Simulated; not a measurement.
Method: DFT PBE, scalar-relativistic, plane waves, PAW. The final run on the 8-atom cell used 420 eV, a Γ-centred 10×10×10 mesh, 0.02 eV smearing and no spin polarisation.

Formation energies are uncorrected and count from the elements' standard states at the same level.

Problem. Propose a candidate for a tetragonal narrow-gap semiconductor that holds Ga and 2 more elements, with a gap near 0.3 eV, a formation energy near −0.13 eV/atom and about 14 Å³ per atom, in a cell of 8 atoms.

Solution. InGaN2, space group I-42d (No. 122). In is surrounded by 4 N at 2.18 Å; Ga has 4 N at 1.98 Å; around N lie 2 Ga at 1.98 Å and 2 In at 2.18 Å.

```cif
data_structure
_symmetry_space_group_name_H-M 'I-42d'
_symmetry_Int_Tables_number 122
_cell_length_a 4.8180
_cell_length_b 4.8180
_cell_length_c 9.4771
_cell_angle_alpha 90.000
_cell_angle_beta 90.000
_cell_angle_gamma 90.000
_cell_volume 219.99
loop_
_atom_site_label
_atom_site_type_symbol
_atom_site_symmetry_multiplicity
_atom_site_Wyckoff_symbol
_atom_site_fract_x
_atom_site_fract_y
_atom_site_fract_z
_atom_site_occupancy
In1 In 4 b 0.50000 0.50000 0.00000 1
Ga1 Ga 4 a 0.00000 0.00000 0.00000 1
N1 N 8 d 0.21443 0.75000 0.12500 1
```

The volume per atom is 13.75 Å³. The density is 6.42 g/cm³, the energy over the elements is −0.133 eV/atom and the gap on the 10×10×10 mesh of the 8-atom cell is 0.32 eV.

It was reached by relaxing an invented guess, and it needn't be the stable form of this composition. Other answers may fit too; this one was computed.

Kohn–Sham gaps at this level usually fall short of measured ones. Small gaps are read on the mesh alone, and bands can cross between its points. A later test with randomly moved atoms came back to the same energy, though modes that don't fit the test's cell weren't probed.

Wall times with 8 atoms in the input, where recorded: PBE single point, 3 s; PBE cell relaxation, 26 s. They ran on 4 threads of Arm Neoverse V2. Launch command: `dft run input.yaml --threads 4 --pin off --max-ram 8192MiB --backend cpu --events-out ev --progress --plain --runs-dir out`. This isn't a like-for-like benchmark. The hosts were shared, so the times are rough. The program was a development build.
